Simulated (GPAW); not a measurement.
The system is CuO.

```xyz
4
Lattice="3.1795 0.0000 0.0000 -1.5898 2.7536 0.0000 0.0000 0.0000 4.4315" Properties=species:S:1:pos:R:3 pbc="T T T"
Cu    0.0000    0.0000    0.0000
Cu    0.0000    0.0000    2.2157
O     0.0000    1.8357    1.1079
O     1.5898    0.9179    3.3236
```

Measurements of this composition are mostly on another form, of space group No. 15.

Base run:

| Quantity | Value |
| --- | --- |
| Program | GPAW 26.7.0 |
| Functional | LDA |
| Potentials or basis | the program's PAW data sets (release 1.2.1) made for this functional |
| Cutoff | 800 eV |
| Basis | pw |
| k mesh | 8 × 8 × 5 |
| Occupations | fermi-dirac, width 0.05 eV |
| Spin | no spin polarisation |

Its results: band gap on the k mesh none (metal or under the smearing width); pressure -8.9 GPa.

**Question.** The run is repeated on the same cell with these changes: functional from LDA to RPBE. What comes out?

**Answer.** Band gap on the k mesh none (metal or under the smearing width); pressure 13.6 GPa.

RPBE binds less tightly than LDA, so the same cell stands under more pressure.

Caveats: the run has no spin polarisation; semilocal functionals often make such compounds metallic where correlation or magnetic order opens a gap, which also shifts bond lengths.

Not every run made on this cell is shown here.

Wall-clock times with 4 atoms in the input: LDA single point, 55 s; RPBE single point, 59 s. They ran on one thread of Arm Neoverse V2. This isn't a like-for-like benchmark. The hosts were shared with other jobs, which can slow a run.
